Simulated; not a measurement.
# InGaN2: the band gap up the ladder of functionals

One table from this session's results is given with a row withheld; the runs are named, their logs left out.

The runs shown are made with an electronic-structure code. PAW datasets, plane waves. Simulation only: spin-unpolarised, and no claim that this is the phase found in nature.

## The cell

The cell was relaxed beforehand with r2SCAN.

Space group Cm (No. 8), monoclinic; conventional cell a = 12.344 Å, b = 3.352 Å, c = 5.851 Å, β = 117.8°, 13.38 Å³ an atom. Around Ga lie 4 N at 1.97–2.00 Å; around Ga lie 4 N at 1.92–2.01 Å; around N lie 3 Ga at 2.00–2.01 Å and 1 In at 2.18 Å; around N lie 2 Ga at 1.98–1.99 Å and 2 In at 2.14 Å; around In lie 4 N at 2.12–2.15 Å.

As a file:

```
Ga N In
1.0
     6.21260   -1.67590   -0.04125
     6.21260    1.67590   -0.04125
    -2.76160    0.00000    5.15827
Ga N In
2 4 2
Direct
  0.99641 0.99641 0.33241
  0.25492 0.25492 0.91706
  0.81292 0.81292 0.13208
  0.07322 0.07322 0.71624
  0.31159 0.31159 0.66336
  0.54952 0.54952 0.23814
  0.50560 0.50560 0.83575
  0.74581 0.74581 0.41497
```

The first run:

input.yaml

```yaml
crystal:
  lattice:
    - [6.2125962556, -1.6759032569, -0.041247105]
    - [6.2125962556, 1.6759032569, -0.041247105]
    - [-2.7615991114, 0.0, 5.1582686616]
  atoms:
    - { symbol: Ga, position: [0.9964128764, 0.9964128764, 0.332411058] }
    - { symbol: Ga, position: [0.2549249356, 0.2549249356, 0.91705757] }
    - { symbol: "N", position: [0.8129205015, 0.8129205015, 0.132077535] }
    - { symbol: "N", position: [0.0732188435, 0.0732188435, 0.7162398772] }
    - { symbol: In, position: [0.505604766, 0.505604766, 0.8357499248] }
    - { symbol: In, position: [0.7458065886, 0.7458065886, 0.4149685713] }
    - { symbol: "N", position: [0.3115899112, 0.3115899112, 0.6633559607] }
    - { symbol: "N", position: [0.5495215773, 0.5495215773, 0.238139503] }
kpoints:
  mp_grid: { grid: [8, 8, 6] }
  band_path:
    path:
      - [[0.0, 0.0, 0.0], [0.2735741668352, -0.2735741668352, 3.366601379771e-18]]
      - [[0.7264258331648, 0.2735741668352, -1.184661727955e-17], [0.5, 0.5, -1.184661727955e-17], [0.0, 0.0, 0.0], [-6.300658313415e-18, -7.098475464097e-18, 0.5], [0.2496524127564, -0.2496524127564, 0.5]]
      - [[-0.2496524127564, -0.7503475872436, 0.5], [-0.5, -0.5, 0.5], [0.0, 0.0, 0.0]]
      - [[-8.651249040563e-18, -0.5, 0.5], [0.0, 0.0, 0.0], [0.5, -2.537067188909e-17, -5.923308639775e-18]]
    npoints: 10
hamiltonian:
  xc: pbe
scf:
  occupations: { method: fermi_dirac, width: 0.02 }
  n_extra_bands: 6
output:
  forces: true
  stress: true
  eigenvalues: true
```

Started as:

```
$ dft run input.yaml --threads 4 --pin off --max-ram 6451MiB --backend cpu --events-out ev --progress --plain --runs-dir out
```

Steps of the session up to this table: PBE bands along the symmetry lines; Single point with r2SCAN; Single point with HSE06; Single point with PBE+SOC; PBE0 at the same geometry.

One of the session's tables, all rows but one given; the rest of the session is left out.

| level | gap (eV) |
| --- | --- |
| PBE | 0.49 |
| r2SCAN | ? |
| HSE06 | 1.57 |
| PBE+SOC | 0.50 |
| PBE0 | 2.21 |

Estimate the missing values for r2SCAN.

The run gave: gap (eV): 0.81. In the column «gap (eV)» it lies between PBE+SOC (0.50) and HSE06 (1.57).

Meshes: PBE 8×8×6, r2SCAN 8×8×6, HSE06 4×4×4, PBE+SOC 8×8×6, PBE0 4×4×4

What this shows: PBE gives the least gap, 0.49 eV, and PBE0 the largest, 2.21 eV. Against HSE06, PBE is short by 1.08 eV, at 32 % of it, and r2SCAN 52 %. PBE0 lies 0.65 eV above HSE06, which differs from it by screening the long-range exchange.

To keep in mind: Warnings in the runs' records: stress exchange threshold loose, stress scf threshold loose.

Cost: 5 timed runs behind this (inputs of 8 atoms) needed 5.5 to 72 s of wall time each (median 42 s), on 4 threads of AMD EPYC 9B45 (Zen 5). Among them: PBE band structure, 5.5 s; r2SCAN single point, 10 s; PBE0 single point, 70 s; HSE06 single point, 72 s. The times give a sense of scale, and aren't a controlled comparison. The hosts were shared, so the times are rough. The program was a development build.
